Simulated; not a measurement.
**Trial structures of TaBr5: starts and ends**

The calculation used DFT PBE, scalar-relativistic, plane waves, PAW. Settings: cutoff 420 eV, Γ-centred meshes spaced at most about 0.3 Å⁻¹, and about 0.25 Å⁻¹ or finer for metals (2π included), Gaussian smearing. Collinear spin in cells that started with moments and kept them past the coarse steps, no spin elsewhere.

Each guess was relaxed in cell and atoms at zero pressure, within the symmetry of its start. Temperature and zero-point effects are left out. Coordination counts Br atoms around Ta (those within 1.25 times the shortest such distance or 1.15 times the sum of covalent radii, 1.27 where that leaves under three; a plus sign parts nearer from farther groups; the shortest distance is added where it exceeds 1.18 times the sum of covalent radii).

| guess | made from | start group | V start (Å³/atom) | end group | V end (Å³/atom) | coordination at the end | gap on mesh (eV) | largest moment (μB) | E over the lowest end (meV/atom) |
| --- | --- | --- | --- | --- | --- | --- | --- | --- | --- |
| 1 | random cell | P6/mmm | 34.7 | P6/mmm | 35.8 | Ta 6 | 0 | 2.1 | 633 |
| 2 | LuCu5 type | F-43m | 29.4 | F-43m | 26.1 | Ta 16 from 3.5 Å | 0 | 2.2 | 1107 |
| 3 | random cell | P-6m2 | 31.1 | P-6m2 | 28.2 | Ta 6 | 0 | - | 0 |
| 4 | random cell | P4mm | 31.4 | ? | ? | ? | ? | ? | ? |
| 5 | random cell | I4/mmm | 30.9 | I4/mmm | 27.2 | Ta 8+2 | 0 | 1.3 | 403 |

Guess 4 as it starts:

```cif
data_structure
_symmetry_space_group_name_H-M 'P4mm'
_symmetry_Int_Tables_number 99
_cell_length_a 6.5137
_cell_length_b 6.5137
_cell_length_c 4.4385
_cell_angle_alpha 90.000
_cell_angle_beta 90.000
_cell_angle_gamma 90.000
_cell_volume 188.32
loop_
_atom_site_label
_atom_site_type_symbol
_atom_site_symmetry_multiplicity
_atom_site_Wyckoff_symbol
_atom_site_fract_x
_atom_site_fract_y
_atom_site_fract_z
_atom_site_occupancy
Ta1 Ta 1 a 0.00000 0.00000 0.67272 1
Br1 Br 4 f 0.86086 0.50000 0.63770 1
Br2 Br 1 b 0.50000 0.50000 0.83987 1
```

Problem. Predict the end of this guess and its energy over the lowest end.

Solution. It ends in space group P4/mmm (No. 123), with a = 8.144 Å, c = 3.403 Å, 37.6 Å³/atom and no gap, with moments up to 2.5 μB. It lies 1.06 eV/atom over the lowest end, above guess 1 and below guess 2. Counting Br atoms around Ta, this end has Ta 8 from 4.2 Å and the lowest (guess 3) has Ta 6. This end holds Br–Br pairs (shortest 2.42 Å); in the lowest (guess 3) the shortest Br–Br distance is 3.32 Å.

```
CELL_PARAMETERS angstrom
8.14427 0.00000 0.00000
0.00000 8.14427 0.00000
0.00000 0.00000 3.40314
ATOMIC_POSITIONS crystal
Ta 0.00000 0.00000 0.50000
Br 0.85129 0.50000 0.50000
Br 0.14871 0.50000 0.50000
Br 0.50000 0.85129 0.50000
Br 0.50000 0.14871 0.50000
Br 0.50000 0.50000 0.50000
```

The zero of energy is the elements' standard structures at the same level; no fitted shifts are applied. The references include crystalline Br.

Problem. Is the lowest end bound against the elements?

Solution. Too close to call: its formation energy is −0.03 eV/atom. The formation energy is too near zero to say whether this cell lies below the elements.

No dispersion correction is applied, so the spacing and binding between layers, chains or molecules are poorly described (P-6m2, P6/mmm, P4/mmm), and this can change margins and order among such cells. These runs have no spin–orbit coupling, which can matter for Ta. A magnetic state wasn't ruled out in cells without spin, among them P-6m2. The reference form of Br is held partly by dispersion forces, which this level lacks. Another magnetic order may lie lower. Cells relaxed within their symmetry can be saddle points. The part of the Crystallography Open Database at hand lists TaBr5 in space group No. 12, which no cell shown has. Some candidate types were left out of the draw beforehand, so a known form may be missing.

Run times: 5 of the runs behind this (PBE cell relaxation; inputs of 6 atoms) took 34 s to 4.1 min of wall time each (median 1.9 min), on one thread of Intel Xeon Gold 6455B (Sapphire Rapids). Launch command: `dft run input.yaml --threads 1 --pin off --max-ram 2560MiB --backend cpu --events-out ev --progress --plain --runs-dir out`. The hosts were shared with other jobs. The program was a development build.
